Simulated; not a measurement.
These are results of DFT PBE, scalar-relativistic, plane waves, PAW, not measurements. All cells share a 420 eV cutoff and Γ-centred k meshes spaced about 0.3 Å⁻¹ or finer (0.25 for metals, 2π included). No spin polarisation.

Temperature and zero-point effects are left out.

Two forms of B3P2 were relaxed alike.

1.

```cif
data_structure
_symmetry_space_group_name_H-M 'I4_1/amd:1'
_symmetry_Int_Tables_number 141
_cell_length_a 3.1565
_cell_length_b 3.1565
_cell_length_c 21.8640
_cell_angle_alpha 90.000
_cell_angle_beta 90.000
_cell_angle_gamma 90.000
_cell_volume 217.84
loop_
_atom_site_label
_atom_site_type_symbol
_atom_site_symmetry_multiplicity
_atom_site_Wyckoff_symbol
_atom_site_fract_x
_atom_site_fract_y
_atom_site_fract_z
_atom_site_occupancy
B1 B 8 e 0.00000 0.00000 0.39394 1
B2 B 4 a 0.00000 0.00000 0.00000 1
P1 P 8 e 0.50000 0.50000 0.30305 1
```

2.

```cif
data_structure
_symmetry_space_group_name_H-M 'P-4m2'
_symmetry_Int_Tables_number 115
_cell_length_a 3.1853
_cell_length_b 3.1853
_cell_length_c 6.1197
_cell_angle_alpha 90.000
_cell_angle_beta 90.000
_cell_angle_gamma 90.000
_cell_volume 62.09
loop_
_atom_site_label
_atom_site_type_symbol
_atom_site_symmetry_multiplicity
_atom_site_Wyckoff_symbol
_atom_site_fract_x
_atom_site_fract_y
_atom_site_fract_z
_atom_site_occupancy
B1 B 2 f 0.50000 0.50000 0.63444 1
B2 B 1 a 0.00000 0.00000 0.00000 1
P1 P 2 g 0.50000 0.00000 0.80849 1
```

Question: Which form is favoured at zero pressure, and by what margin per atom?

Answer: Cell 1 is lower, by 169 meV/atom. Cell 1 has B and P ordered on diamond sites, space group I4_1/amd (No. 141), 10.9 Å³/atom and no gap on its mesh; cell 2 has space group P-4m2 (No. 115), 12.4 Å³/atom and no gap. Cell 1 holds B–B chains (shortest 1.78 Å); cell 2 holds B–B pairs (shortest 1.65 Å). The denser one is the lower, and pressure would at first widen the difference. In cell 1, B on a site of symmetry 2mm has 2 B at 1.78 Å and 2 P at 1.96 Å; B on a site of symmetry -4m2 is surrounded by 4 P at 1.96 Å; around P lie 4 B at 1.96 Å. In cell 2, B on a site of symmetry 2mm has 1 B at 1.65 Å and 2 P at 1.92 Å; around B on a site of symmetry -4m2 lie 4 P at 1.98 Å; around P lie 4 B at 1.92–1.98 Å. Both come from trial cells of a structure search.

In P-4m2 an odd number of electrons in the primitive cell allows no gap without spin; a larger cell or a magnetic state could open one. With atoms moved at random, cell 1 came back. Cell 2 had no clear such test and can be a saddle point.

Wall-clock times, where recorded: PBE cell relaxation (2 runs, 5 to 10 atoms), 22 s to 2.2 min each on one thread; PBE phonon run, 13 min on 3 threads. They ran on Intel Xeon 6975P-C (Granite Rapids). Launch command of the longest: `dft run input.yaml --threads 3 --pin off --max-ram 7680MiB --backend cpu --events-out ev --progress --plain --runs-dir out`. Each time covers all that its run computed. The hosts were shared with other jobs. The program was a development build.
